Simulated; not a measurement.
An input:

```yaml
crystal:
  lattice:
    - [-1.4103181426, 1.4103181426, 1.4103181426]
    - [1.4103181426, -1.4103181426, 1.4103181426]
    - [1.4103181426, 1.4103181426, -1.4103181426]
  atoms:
    - { symbol: Fe, position: [0.0, 0.0, 0.0], spin: 1.988 }
hamiltonian:
  xc: lda
  pseudopotentials:
    kind: paw
    paw:
      Fe: "pseudopotentials/Fe.paw"
basis:
  ecutwfc: 420
  fft_grid_basis: typed
kpoints:
  mp_grid: { grid: [26, 26, 26], shift: [0, 0, 0] }
magnetization:
  spin_polarized: true
scf:
  occupations: { method: fermi_dirac, width: 0.05 }
output:
  stress: true
```

Terminal output

```
Warning: the record states the generating functional pbe (its physics header spells it `PBE`), which answers neither for hamiltonian.xc's functional nor for the lda family's — results may be inconsistent (PPs are generated against a specific XC)
Engine: dft, x86_64-unknown-linux-gnu
Pseudopotentials: kind: paw
Pseudopotential: Fe, paw, valence charge 16, recommended cutoff 420 eV (normal) 
Functional definition: SPW92
  exchange = slater_x
  correlation = pw_c
Crystal: 1 atoms, lattice volume = 11.220 Å³
Basis set: ecut = 420 eV, 225 PW (Γ)
Bands: 13, of which v1, the nominal top of the filled ones, is band 8 counted from 1 (7 counted from 0)
Symmetry: 48 space group operations
Space group: Im-3m (ITA 229), of the structure as read, at distance tolerance 2.2e-5 Å
Magnetic group: BNS 229.140 (UNI 1642), of the structure as read, at distance tolerance 2.2e-5 Å
k-points: 511 of 17576
Non-local potential: Fe, projectors of the file, l = 0: 3, l = 1: 2, l = 2: 3, l = 3: 1
PAW form: soft (Blöchl's): semilocal exchange-correlation on the pseudo side does not see the compensation charge
PAW frozen core: Fe, regenerated for the run's functional, and the local potential with it (the file was generated under x = pbe(κ = 0.804, μ = 0.2195149727645171), c = pbe(β = 0.06672455060314922))
PAW one-centre angular grid: Fe, 590 points (default); XC on 64 Gauss nodes
Initial density: superposition of atomic densities (chi_scale 0.1, normalization cell)
Starting moments: Σ|m| = 1.988 μB on 1 of 1 site
Initial wavefunctions: pseudopotential atomic-orbital guess
Functional: x = slater, c = lda
SCF iter   1: F=—  HF=-4420.129939 eV  |F-HF|=—  |Δ(HF+E_count)|=         —  Δρ=1.13e-1 (↑6.09e-2 ↓1.13e-1)  dr2=2.02e0  dr2_m=1.28e-1  M=1.958 μB ∫|m|=1.973 μB  β_m=0.30  ethr=3.10e-3  ⟨swp⟩=4.7  Hψ=64333  notcnv=0
Mixer restart at iter 1: flushing history
SCF iter   2: F=—  HF=-4419.264826 eV  |F-HF|=—  |Δ(HF+E_count)|=   8.65e-1  Δρ=6.42e-2 (↑6.42e-2 ↓4.36e-2)  dr2=3.69e-2  dr2_m=2.92e-1  M=2.139 μB ∫|m|=2.178 μB  β_m=0.30  ethr=3.10e-3  ⟨swp⟩=3.4  Hψ=34635  notcnv=0  defer=402
SCF iter   3: F=—  HF=-4419.501538 eV  |F-HF|=—  |Δ(HF+E_count)|=   2.37e-1  Δρ=3.93e-2 (↑3.93e-2 ↓3.56e-2)  dr2=3.50e-3  dr2_m=1.42e-1  M=2.123 μB ∫|m|=2.166 μB  β_m=0.61  ethr=2.31e-4  ⟨swp⟩=2.8  Hψ=28402  notcnv=0  defer=416
SCF iter   4: F=—  HF=-4419.881835 eV  |F-HF|=—  |Δ(HF+E_count)|=   3.80e-1  Δρ=1.61e-2 (↑1.61e-2 ↓2.20e-3)  dr2=2.20e-2  dr2_m=6.72e-3  M=2.145 μB ∫|m|=2.202 μB  β_m=0.81  ethr=2.19e-5  ⟨swp⟩=2.7  Hψ=28963  notcnv=0  defer=417
SCF iter   5: F=—  HF=-4419.901874 eV  |F-HF|=—  |Δ(HF+E_count)|=   2.00e-2  Δρ=5.78e-4 (↑5.78e-4 ↓5.27e-4)  dr2=8.55e-5  dr2_m=3.05e-6  M=2.132 μB ∫|m|=2.191 μB  β_m=0.82  ethr=2.19e-5  ⟨swp⟩=2.1  Hψ=28649  notcnv=0  defer=421
SCF iter   6: F=—  HF=-4419.901875 eV  |F-HF|=—  |Δ(HF+E_count)|=   1.39e-6  Δρ=1.86e-4 (↑1.86e-4 ↓6.67e-5)  dr2=5.08e-6  dr2_m=5.51e-7  M=2.131 μB ∫|m|=2.190 μB  β_m=0.91  ethr=5.35e-7  ⟨swp⟩=1.8  Hψ=18677  notcnv=0  defer=420
SCF iter   7: F=—  HF=-4419.901881 eV  |F-HF|=—  |Δ(HF+E_count)|=   6.11e-6  Δρ=1.45e-5 (↑1.17e-5 ↓1.45e-5)  dr2=6.09e-8  dr2_m=5.45e-10  M=2.131 μB ∫|m|=2.190 μB  β_m=0.88  ethr=3.17e-8  ⟨swp⟩=2.1  Hψ=17981  notcnv=0  defer=419
SCF iter   8: F=-4419.901881 eV  HF=-4419.901881 eV  |F-HF|=4.51e-9  |Δ(HF+E_count)|=   1.34e-8  Δρ=4.37e-6 (↑3.90e-6 ↓4.37e-6)  dr2=5.46e-9  dr2_m=4.96e-11  M=2.131 μB ∫|m|=2.190 μB  ethr=3.80e-10  ⟨swp⟩=2.2  Hψ=40401  notcnv=0
SCF 1 converged in 8 iterations: F = -4419.901881 eV  dr2 = 5.46e-9
SCF converged after 8 iterations
Magnetization: 2.1308 μB (9.0654 up, 6.9346 down)
Absolute magnetization: 2.1900 μB (∫|ρ↑−ρ↓|, with the PAW one-centre terms)
Spin contamination: 0.0228 ħ² per cell (⟨S²⟩ above its minimum at these occupations)
Per-site moments (μB) at R_I (Å): [(2.1414281578220757, 1.0076313546004898)]
Free energy (F): -4419.901881 eV
Harris-Foulkes:  -4419.901881 eV  (|F-HF|=4.51e-9)
Internal energy: -4419.893763 eV  (E = F + TS)
E sigma→0 (E₀):  -4419.897822 eV
Entropy (-TS):   -0.008119 eV (-8.119 meV/atom)
Fermi energy:    18.477751 eV
--- Per-component energies (eV) ---
  E_band       = -210.030679
  E_kinetic    = 351.368738
  E_local      = -2052.639140  (includes V_loc(G=0)·N_el)
  E_nonlocal   = 222.196356
  E_hartree    = 859.539561
  E_xc         = -117.288950
  E_vxc        = -151.798989  (∫ρ·V_xc dr)
  E_paw        = -1305.402951  (= ΣΔE_a)
  E_vpaw       = -298.242009  (= ΣTr[D̂ρ^β])
  E_aug_tail   = 0.000882  (compensation charges beyond the density's cutoff)
  E_ewald      = -2378.069794
  E_core_change = 0.401536  (= ΣΔE_core)
  E_smearing   = -0.008119  (= −TS)
  E_closure    = 0.000000  (closes the sum)
  Σ components = -4419.901881   (vs F -4419.901881, Δ=0.00e0)
--- Stress (GPa, compression-positive) ---
      -15.657744      -0.000000       0.000000
       -0.000000     -15.657744       0.000000
        0.000000      -0.000000     -15.657744
  P = ⅓ Tr σ = -15.6577 GPa (-156.577 kbar)
```

The run behind this took 12 s of wall time on 2 threads (processor not recorded). The program was a development build.
